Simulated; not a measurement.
Computed with DFT PBE, scalar-relativistic, plane waves, PAW. All cells share a 420 eV cutoff and Γ-centred k meshes spaced at most about 0.3 Å⁻¹ (about 0.25 or finer for metals, 2π included). Collinear spin in cells that started with moments and kept them past the coarse steps, no spin elsewhere.

Temperature and zero-point effects are left out.

Two relaxed structures of CuRu:

A. (site moments under 0.1 μB) Space group P4/mmm (No. 123), tetragonal, a = 2.564 Å, c = 3.987 Å. Around Cu lie 4 Cu at 2.56 Å and 8 Ru at 2.69 Å; Ru has 4 Ru at 2.56 Å and 8 Cu at 2.69 Å.

B. (site moments under 0.1 μB) Space group Pm-3m (No. 221), cubic, a = 2.956 Å. Cu has 8 Ru at 2.56 Å and 6 Cu at 2.96 Å; Ru is surrounded by 8 Cu at 2.56 Å and 6 Ru at 2.96 Å.

**Question.** Which would you expect to be lower, and how large is the difference?

**Answer.** A is lower, by 64 meV/atom. A has the CuAu (L1_0) type, space group P4/mmm (No. 123), 13.1 Å³/atom and no gap on its mesh; B has the caesium chloride type, space group Pm-3m (No. 221), 12.9 Å³/atom and no gap. Counting all near atoms (those within 1.25 times the shortest distance at each site; a plus sign parts nearer from farther groups), A has Cu 12, Ru 12 and B has Cu 8+6, Ru 8+6. Even the lower one lies +0.38 eV/atom against the reference forms of the elements (uncorrected), so neither is stable at this level. Both come from invented guesses.

Cells relaxed within their symmetry can be saddle points.

Timing: of two of the runs behind this (PBE cell relaxation; inputs of 2 atoms), the shorter took 39 s of wall time and the longer 2.9 min, on one thread of Intel Xeon 6975P-C (Granite Rapids). Launch command: `dft run input.yaml --threads 1 --pin off --max-ram 2560MiB --backend cpu --events-out ev --progress --plain --runs-dir out`. The hosts were shared, so the times are rough. The program was a development build.
